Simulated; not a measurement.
All numbers below come from DFT PBE, scalar-relativistic, plane waves, PAW. Settings: cutoff 420 eV, Γ-centred meshes spaced at most about 0.3 Å⁻¹, and about 0.25 Å⁻¹ or finer for metals (2π included), Gaussian smearing. No spin polarisation.

All energies are static (0 K, no zero-point motion).

Task: Which of these relaxed structures of MgZn2TeS2 is the lowest in energy?
A.

```xyz
6
Lattice="5.2993 0.0000 0.0000 0.0000 5.2993 0.0000 0.0000 0.0000 5.3959" Properties=species:S:1:pos:R:3 pbc="T T T"
Mg    0.0000    0.0000    2.6979
Zn    2.6497    2.6497    4.0050
Zn    2.6497    2.6497    1.3908
Te    0.0000    0.0000    0.0000
S     2.6497    0.0000    0.0000
S     0.0000    2.6497    0.0000
```

B.

```xyz
6
Lattice="3.7790 0.0000 0.0000 0.0000 3.7790 0.0000 0.0000 0.0000 10.9870" Properties=species:S:1:pos:R:3 pbc="T T T"
Mg    0.0000    0.0000    0.0000
Zn    1.8895    0.0000    6.4816
Zn    0.0000    1.8895    4.5054
Te    1.8895    1.8895    0.0000
S     1.8895    0.0000    4.1373
S     0.0000    1.8895    6.8497
```

C.

```xyz
6
Lattice="5.4687 0.0000 0.0000 0.0000 5.4687 0.0000 0.0000 0.0000 5.1642" Properties=species:S:1:pos:R:3 pbc="T T T"
Mg    0.0000    0.0000    2.5821
Zn    0.0000    2.7344    2.5821
Zn    2.7344    0.0000    2.5821
Te    0.0000    0.0000    0.0000
S     2.7344    2.7344    4.1757
S     2.7344    2.7344    0.9885
```

D.

```xyz
6
Lattice="3.7808 0.0000 0.0000 -1.8904 3.2743 0.0000 0.0000 0.0000 9.4476" Properties=species:S:1:pos:R:3 pbc="T T T"
Mg    0.0000    0.0000    0.0000
Zn    1.8904    1.0914    6.5440
Zn    0.0000    2.1828    2.9036
Te    0.0000    0.0000    4.7238
S     1.8904    1.0914    1.5052
S     0.0000    2.1828    7.9425
```

E.

```xyz
6
Lattice="4.8540 0.0000 0.0000 0.0000 5.3270 0.0000 0.0000 0.0000 5.5399" Properties=species:S:1:pos:R:3 pbc="T T T"
Mg    2.4270    2.6635    2.7700
Zn    0.0000    0.0000    1.4143
Zn    0.0000    0.0000    4.1256
Te    2.4270    2.6635    0.0000
S     0.0000    2.6635    2.7700
S     2.4270    0.0000    0.0000
```

Result: D. The next of these, B, lies 294 meV/atom higher. Forms: D P-3m1; B P-4m2; E Pmmm; A P4/mmm; C P4/mmm. Counting S or Te atoms around Mg and Zn (for each partner element, those within 1.25 times its shortest distance or 1.15 times the sum of covalent radii, where it is the nearest in units of that sum or under 1.3; a plus sign parts groups by distance over the sum of covalent radii; the shortest distance is added where it exceeds 1.18 times the sum of covalent radii): D has Mg 6, Zn 6; B has Mg 4, Zn 1+4; E has Mg 4, Zn 4 from 2.8 Å; A has Mg 2, Zn 4 from 3.0 Å; C has Mg 2, Zn 4 from 3.2 Å. C holds S–S pairs (shortest 1.98 Å) (bonds between like non-metal atoms; other contacts aren't counted). All come from invented guesses.

Weakly bound directions are ill-defined at this level, which has no dispersion term (P-4m2), and this can change margins and order among such cells. Spin–orbit coupling, which can matter for Te, is left out. Cells relaxed within their symmetry can be saddle points. Some types were kept out of the candidates beforehand, so the set may lack a known form.
